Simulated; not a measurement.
**Calculated contact hyperfine fields for Li6VCl8**

Cell: a structure deposited in the COD whose atoms were relaxed with PBE, the cell held.

```cif
data_Li6VCl8
_symmetry_space_group_name_H-M 'Fm-3m'
_symmetry_Int_Tables_number 225
_cell_length_a 10.2940
_cell_length_b 10.2940
_cell_length_c 10.2940
_cell_angle_alpha 90.000
_cell_angle_beta 90.000
_cell_angle_gamma 90.000
loop_
_atom_site_label
_atom_site_type_symbol
_atom_site_symmetry_multiplicity
_atom_site_Wyckoff_symbol
_atom_site_fract_x
_atom_site_fract_y
_atom_site_fract_z
Li Li 24 d 0.0000 0.2500 0.2500
V V 4 a 0.0000 0.0000 0.0000
Cl8 Cl 8 c 0.2500 0.2500 0.2500
Cl10 Cl 24 e 0.2409 0.5000 0.5000
```

One atom of each set is listed; the run and its k-mesh use a cell of 15 atoms with edges of 7.28, 7.28, 7.28 Å.

All values are calculated (DFT, PBE, plane waves and PAW, scalar-relativistic, collinear spin, 420 eV cutoff, Γ-centred 3×3×3 k-points, Fermi–Dirac smearing 0.02 eV), not measured. Start moments as typed (μB): 3 on each V, none on the rest.

B_c = (2μ₀/3)μB(ρ↑ − ρ↓), with the spin density averaged over the Thomson radius around the nucleus, 7.77 T per e/Å³, positive along the up direction of the run. The valence column is what the valence and semicore waves of the PAW files give as listed; the rest comes from solving these waves and the inner shells again in each spin's potential.

(1) What moments and contact fields does each site carry?

## Answers

(1) The cell's net moment is 3.00 μB; the site moments, counted in spheres around the atoms, add up to 2.45 μB, and the difference lies between the spheres. One atom of each set is listed.

```json
{"site": "Li", "m (μB)": "0.00", "B_c (T)": "0.1", "valence column (T)": "0.1", "rest (T)": "0.0"}
{"site": "V", "m (μB)": "2.41", "B_c (T)": "-17.1", "valence column (T)": "14.8", "rest (T)": "-31.9"}
{"site": "Cl8", "m (μB)": "0.00", "B_c (T)": "0.2", "valence column (T)": "0.2", "rest (T)": "0.0"}
{"site": "Cl10", "m (μB)": "0.00", "B_c (T)": "-0.3", "valence column (T)": "-0.3", "rest (T)": "0.0"}
```

All moments on V are parallel here (one such atom a cell), as the cell imposes; many such compounds order antiparallel, where fields on atoms that lie between magnetic neighbours largely cancel. The magnetic order is the one that the run reached from its start moments, not necessarily the measured one. Semilocal functionals underestimate core polarisation, so for a given moment the contact field on a magnetic ion comes out too small, by up to a factor of two. Orbital and dipolar fields are left out; they are small for half-filled shells and for d³ or d⁸ ions in regular octahedra, but can rival the contact field on other open-shell ions. Fields under about 2 T can be off by more than a tenth.

Cost: the run behind this (15 atoms in its input) needed 40 s on one thread of Intel Xeon 6975P-C (Granite Rapids). The command was `dft run input.yaml --threads 1 --pin off --max-ram 2560MiB --backend cpu --events-out ev --progress --plain --runs-dir out`. The host was shared, and the program was a development build.
